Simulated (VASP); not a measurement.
# LiO (P6_3/mmc) in VASP: a series of runs

One crystal, LiO, is run at these levels: PBE; tasks: single point, relaxation of cell and atoms.

Program: VASP 6.6.1. These are calculated values, not measurements. Logs are shortened: lines on timing, memory, paths and dates and some standing lists are left out, and cuts for length are marked.

### Step 1. The structure

Symmetry: P6_3/mmc, No. 194, hexagonal system. Conventional cell: a = 2.592 Å, b = 2.592 Å, c = 5.538 Å, α = 90.00°, β = 90.00°, γ = 120.00°. Li (site symmetry -3m) is surrounded by 6 O at 2.04 Å. O (site symmetry -6m2) is surrounded by 6 Li at 2.04 Å.

The cell was built by a generator and needn't be a form met in nature.

### Step 2. Single point, PBE

File INCAR:

```
SYSTEM = LiO
ALGO = Normal
EDIFF = 1E-6
ENCUT = 520
GGA = PE
ISIF = 2
ISMEAR = 0
LASPH = .True.
LCHARG = .False.
LREAL = .False.
LWAVE = .False.
NBANDS = 17
NELM = 80
PREC = Accurate
SIGMA = 0.1
```

File KPOINTS:

```
k-points
0
Gamma
  9 9 4
  0 0 0
```

File POSCAR:

```
LiO
1.0
    2.5916410542      0.0000000000      0.0000000000
   -1.2958205271      2.2444269905      0.0000000000
    0.0000000000      0.0000000000      5.5375959626
Li O
2 2
Direct
    0.0000000000      0.0000000000      0.0000000000
    0.0000000000      0.0000000000      0.5000000000
    0.3333333333      0.6666666667      0.7500000000
    0.6666666667      0.3333333333      0.2500000000
```

Potentials or basis: VASP PAW PBE potentials, release 64 (Li_sv, O).

On the command line:

```bash
$ cat potpaw_PBE.64/Li_sv/POTCAR potpaw_PBE.64/O/POTCAR > POTCAR
$ mpirun -np 1 vasp_std > vasp.out
```

OUTCAR:

```text
SYSTEM = LiO
   EDIFF = 1E-6
   ENCUT = 520
   GGA = PE
   ISIF = 2
   ISMEAR = 0
   LASPH = .True.
   LREAL = .False.
   NELM = 80
   PREC = Accurate

 ion  position               nearest neighbor table
   1  0.000  0.000  0.000-   3 2.04   4 2.04   4 2.04   3 2.04   4 2.04   3 2.04
   2  0.000  0.000  0.500-   3 2.04   4 2.04   4 2.04   3 2.04   4 2.04   3 2.04
   3  0.333  0.667  0.750-   1 2.04   2 2.04   1 2.04   2 2.04   1 2.04   2 2.04
   4  0.667  0.333  0.250-   1 2.04   2 2.04   1 2.04   2 2.04   1 2.04   2 2.04

  LATTYP: Found a hexagonal cell.
 ALAT       =     2.5916410542
 C/A-ratio  =     2.1367140923

  Lattice vectors:

 A1 = (   2.5916410542,   0.0000000000,   0.0000000000)
 A2 = (  -1.2958205271,   2.2444269905,   0.0000000000)
 A3 = (   0.0000000000,   0.0000000000,   5.5375959626)

Analysis of symmetry for initial positions (statically):
=====================================================================
 Subroutine PRICEL returns:
 Original cell was already a primitive cell.

 Routine SETGRP: Setting up the symmetry group for a
 hexagonal supercell.

 Subroutine GETGRP returns: Found 24 space group operations
 (whereof 12 operations were pure point group operations)
 out of a pool of 24 trial point group operations.

The static configuration has the point symmetry D_3d.
 The point group associated with its full space group is D_6h.

Analysis of symmetry for dynamics (positions and initial velocities):
=====================================================================
 Subroutine PRICEL returns:
 Original cell was already a primitive cell.

 Routine SETGRP: Setting up the symmetry group for a
 hexagonal supercell.

 Subroutine GETGRP returns: Found 24 space group operations
 (whereof 12 operations were pure point group operations)
 out of a pool of 24 trial point group operations.

The dynamic configuration has the point symmetry D_3d.
 The point group associated with its full space group is D_6h.

 Subroutine INISYM returns: Found 24 space group operations
 (whereof 12 operations are pure point group operations),
 and found     1 'primitive' translations

----------------------------------------------------------------------------------------

                                     Primitive cell

  volume of cell :      32.2108

  direct lattice vectors                    reciprocal lattice vectors
[... 88 lines left out ...]
   LASPH  =      T    aspherical Exc in radial PAW
   ENCUT  =  520.0 eV  38.22 Ry    6.18 a.u.   4.82  4.82 10.30*2*pi/ulx,y,z
   NELM   =     80;   NELMIN=  2; NELMDL= -5     # of ELM steps
   EDIFF  = 0.1E-05   stopping-criterion for ELM
   LREAL  =      F    real-space projection
   EDIFFG = 0.1E-04   stopping-criterion for IOM
   NSW    =      0    number of steps for IOM
   IBRION =     -1    ionic relax: 0-MD 1-quasi-New 2-CG
   NFREE  =      0    steps in history (QN), initial steepest desc. (CG)
   ISIF   =      2    stress and relaxation
   ISYM   =      2    0-nonsym 1-usesym 2-fastsym
   POTIM  = 0.5000    time-step for ionic-motion
   TEBEG  =    0.0;   TEEND  =   0.0 temperature during run
   PSTRESS=    0.0 pullay stress
   NELECT =      18.0000    total number of electrons
   NUPDOWN=      -1.0000    fix difference up-down
   EMIN   =  10.00;   EMAX   =-10.00  energy-range for DOS
   EFERMI =   0.00;   METHOD = LEGACY
   ISMEAR =     0;   SIGMA  =   0.10  broadening in eV -4-tet -1-fermi 0-gaus
   EFERMI_NEDOS =   21; number of points for ismear=-14 and -15
   IALGO  =     38    algorithm
   IMIX   =      4    mixing-type and parameters
     AMIX     =   0.40;   BMIX     =  1.00
     AMIX_MAG =   1.60;   BMIX_MAG =  1.00
  volume/ion in A,a.u.               =       8.05        54.34
  Fermi-wavevector in a.u.,A,eV,Ry     =   1.348441  2.548183 24.739363  1.818292
  Thomas-Fermi vector in A             =   2.476109
   LORBIT       =      0    0 simple, 1 ext, 2 COOP (PROOUT), +10 PAW based schemes
   GGA     = PE    functional components
   LHFCALC =     F    Hartree Fock is set to
   AEXX    =    0.0000 exact exchange contribution
   IVDW    =     0    specifies the selected vdW correction
   LEPSILON=     F    determine dielectric tensor
   LRPA    =     F    only Hartree local field effects (RPA)
 non-spin polarized calculation
 Gauss-broadening in eV      SIGMA  =   0.10
  energy-cutoff  :      520.00
  volume of cell :       32.21
 maximum number of plane-waves:       894
 NGX is ok and might be reduce to    20
   NGX =  9   NGY =  9   NGZ = 21

 number of electron      17.9999978 magnetization

 Free energy of the ion-electron system (eV)
  ---------------------------------------------------
  ext. energy  EPLUGINS =         0.00000000
  ---------------------------------------------------
  free energy    TOTEN  =       -17.68731996 eV

  energy without entropy =      -17.67129412  energy(sigma->0) =      -17.67930704

 E-fermi :   1.1488     XC(G=0): -10.4285

 val. band max:        1.1140668851   @ k =   0.3333  -0.0000   0.0000
 cond. band min:       1.1639281798   @ k =   0.3333  -0.0000   0.2500
 fundamental gap:      0.0498612947
 Fermi energy:         1.1487682962

 k-point     1 :       0.0000    0.0000    0.0000
  band No.  band energies     occupation
      1     -41.2508      2.00000
      2     -41.2182      2.00000
      3     -16.0202      2.00000
      4     -15.7976      2.00000
      5      -2.1601      2.00000
      6       0.0255      2.00000
[... 457 lines left out ...]
      4     -14.2964      2.00000
      5      -1.5434      2.00000
      6      -1.5434      2.00000
[... 9 lines left out ...]
     16      19.3728      0.00000
     17      20.3654      0.00000

 [... further k-points ...]
[... 5 lines left out ...]
  --------------------------------------------------------------------------------------
  -------------------------------------------------------------------------------------
  Total       -0.0910920     -0.0910920     -0.1131585      0.0000000      0.0000000      0.0000000
  in kB       -4.5309482     -4.5309482     -5.6285463      0.0000000      0.0000000      0.0000000
  external PRESSURE =      -4.8968143 kB  Pullay stress =       0.0000000 kB

 VOLUME and BASIS-vectors are now :
 -----------------------------------------------------------------------------
  energy-cutoff  :      520.00
  volume of cell :       32.21
      direct lattice vectors                 reciprocal lattice vectors
     2.591641054  0.000000000  0.000000000     0.385855903  0.222774010  0.000000000
    -1.295820527  2.244426991  0.000000000     0.000000000  0.445548019  0.000000000
     0.000000000  0.000000000  5.537595963     0.000000000  0.000000000  0.180583778

 POSITION                                       TOTAL-FORCE (eV/Angst)
 -----------------------------------------------------------------------------------
      0.00000      0.00000      0.00000        -0.000000      0.000000      0.000000
      0.00000      0.00000      2.76880        -0.000000      0.000000      0.000000
     -0.00000      1.49628      4.15320        -0.000000      0.000000      0.000000
      1.29582      0.74814      1.38440         0.000000     -0.000000     -0.000000
 -----------------------------------------------------------------------------------
    total drift:                                0.000000     -0.000000      0.000000

  FREE ENERGIE OF THE ION-ELECTRON SYSTEM (eV)
  ---------------------------------------------------
  free  energy   TOTEN  =       -17.6873199552 eV

  energy  without entropy=      -17.6712941232  energy(sigma->0) =      -17.67930704
```

stdout:

```text
POSCAR found type information on POSCAR LiO
 POSCAR found :  2 types and       4 ions
 scaLAPACK will be used
 LDA part: xc-table for (Slater+PW92), standard interpolation
 POSCAR, INCAR and KPOINTS ok, starting setup
 FFT: planning ... GRIDC
 FFT: planning ... GRID_SOFT
 FFT: planning ... GRID
 WAVECAR not read
 entering main loop
```

It took 11 s on 1 thread of Intel Xeon Platinum 8488C (Sapphire Rapids), shared host; peak memory 0.14 GiB.

What came out:

* Free energy: -17.6873 eV
* Band gap on the k mesh: none (metal or under the smearing width)

Levels at points of the mesh, in eV from the Fermi level:
```tsv
k point	band 5	band 6	band 7	band 8	band 9	band 10	band 11	band 12	band 13	band 14
(0.00, 0.00, 0.00)	-3.31	-1.12	0.81	0.81	0.89	0.89	8.98	12.01	14.04	18.38
(0.00, 0.00, 0.50)	-2.33	-2.33	0.85	0.85	0.85	0.85	10.66	10.66	15.08	15.08
```

Caveat: the cutoff is under 1.25 times the usual one of these potentials, so pressure, stress and relaxed cells hold a basis-set (Pulay) error.

### Step 3. Relaxation of cell and atoms, PBE

This run uses another cell than the first one, of 8.07 Å³/atom, 1.002 times its volume.

File INCAR:

```
SYSTEM = LiO
PREC = Accurate
ENCUT = 600
EDIFF = 1E-7
ISMEAR = 0
SIGMA = 0.1
LREAL = .FALSE.
LASPH = .TRUE.
NELM = 100
ALGO = Normal
ISIF = 3
LWAVE = .FALSE.
LCHARG = .FALSE.
GGA = PE
IBRION = 2
NSW = 90
EDIFFG = -0.04
```

File KPOINTS:

```
Automatic mesh
0
G
  9 9 4
  0 0 0
```

File POSCAR:

```
LiO
1.0
    2.5942284437      0.0000000000      0.0000000000
   -1.2971142218      2.2466677354      0.0000000000
    0.0000000000      0.0000000000      5.5385345826
Li O
2 2
Direct
    0.0000000000      0.0000000000      0.0000000000
    0.0000000000      0.0000000000      0.5000000000
    0.3333333333      0.6666666667      0.7500000000
    0.6666666667      0.3333333333      0.2500000000
```

Potentials or basis: VASP PAW PBE potentials, release 64 (Li_sv, O).

On the command line:

```bash
$ cat potpaw_PBE.64/Li_sv/POTCAR potpaw_PBE.64/O/POTCAR > POTCAR
$ mpirun -np 1 vasp_std > vasp.out
```

It took 21 s on 1 thread of Intel Xeon Platinum 8488C (Sapphire Rapids), shared host; peak memory 0.16 GiB.

It converged, with:

| Quantity | Value |
| --- | --- |
| Free energy | -17.6909 eV |
| Relaxed volume | 8.01 Å³/atom |
| Relaxed cell | a = 2.588 Å, b = 2.588 Å, c = 5.525 Å, α = 90.00°, β = 90.00°, γ = 120.00° |
| Space group after relaxing (to 0.05 Å) | P6_3/mmc (No. 194) |
| Energy gained by relaxing | 0.2 meV/atom |
| Ionic steps | 2 |
| Pressure after relaxing | -0.4 GPa |
| Band gap on the k mesh | none (metal or under the smearing width) |

Stress tensor (GPa, compression positive):
```
-0.47  0.00  0.00
 0.00 -0.47  0.00
 0.00  0.00 -0.30
```

The path:
```tsv
step	energy change (eV)	largest force (eV/Å)	pressure (GPa)	volume (Å³)
1	0.0000	0.0000	-0.98	32.28
2	-0.0010	0.0000	-0.41	32.05
```

Final structure:
```xyz
4
Lattice="2.5881 0.0000 0.0000 -1.2941 2.2414 0.0000 0.0000 0.0000 5.5252" Properties=species:S:1:pos:R:3 pbc="T T T"
Li    2.5881    0.0000    0.0000
Li    2.5881    0.0000    2.7626
O     0.0000    1.4942    4.1439
O     1.2941    0.7471    1.3813
```

Levels at points of the mesh, in eV from the Fermi level:
| k point | band 6 | band 7 | band 8 | band 9 | band 10 | band 11 | band 12 | band 13 |
| --- | --- | --- | --- | --- | --- | --- | --- | --- |
| (0.00, 0.00, 0.00) | -1.12 | 0.82 | 0.82 | 0.89 | 0.89 | 9.03 | 12.06 | 14.10 |
| (0.00, 0.00, 0.50) | -2.33 | 0.86 | 0.86 | 0.86 | 0.86 | 10.73 | 10.73 | 15.13 |

Caveat: the cutoff is under 1.25 times the usual one of these potentials, so pressure, stress and relaxed cells hold a basis-set (Pulay) error.
